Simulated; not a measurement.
The elements of this relaxed trial sheet are hidden behind letters. Only a and b repeat, and vacuum parts the sheet from its images along c.

```
lattice vectors (Å)
   3.5772    0.0000    0.0000
  -1.7886    3.0979    0.0000
   0.0000    0.0000   32.1395
fractional positions
X 0.0000 0.0000 0.2956
Z 0.6667 0.3333 0.2315
Z 0.3333 0.6667 0.3597
Q 0.3333 0.6667 0.3296
Q 0.6667 0.3333 0.2616
```

Computed with DFT PBE, scalar-relativistic, plane waves, PAW. Settings of the last relaxation (5-atom cell): 420 eV, 12×12×1 k points, Gaussian smearing of 0.02 eV, no spin polarisation.

| Item | Value |
| --- | --- |
| Layer group | p-3m1 (No. 72) |
| In-plane cell | a = 3.577 Å, b = 3.577 Å, γ = 120.0° |
| Area per atom | 2.22 Å² |
| Thickness between the outermost nuclei | 4.12 Å |
| Energy over the elements | −1.008 eV/atom |
| Gap on the 12×12×1 mesh of the 5-atom cell | 2.29 eV |

Energies are uncorrected and count from the elements' standard states at the same level.

**Question.** X is a d-block element of period 5, Z is an s-block element of period 1 and Q is a p-block element of period 2. Which elements are they?

**Answer.** X = Cd, Z = H, Q = O, so the formula is CdH2O2. Cd at height 2.06 Å has 6 O at 2.34 Å; H at height 0.00 Å has 1 O at 0.97 Å; O at height 3.15 Å has 1 H at 0.97 Å. Other elements may fit the hints; this set was computed.

Kohn–Sham gaps at this level usually fall short of measured ones. A structure relaxed within its symmetry needn't be a true minimum.

Wall times with 5 atoms in the input, where recorded: PBE single point, 4.7 s; PBE cell relaxation (2 runs), 18 to 88 s each. They ran on one thread of Arm Neoverse V1. Launch command: `dft run input.yaml --threads 1 --pin off --max-ram 2048MiB --backend cpu --events-out ev --progress --plain --runs-dir out`. Each time covers all that its run computed. The hosts were shared with other jobs. The program was a development build.
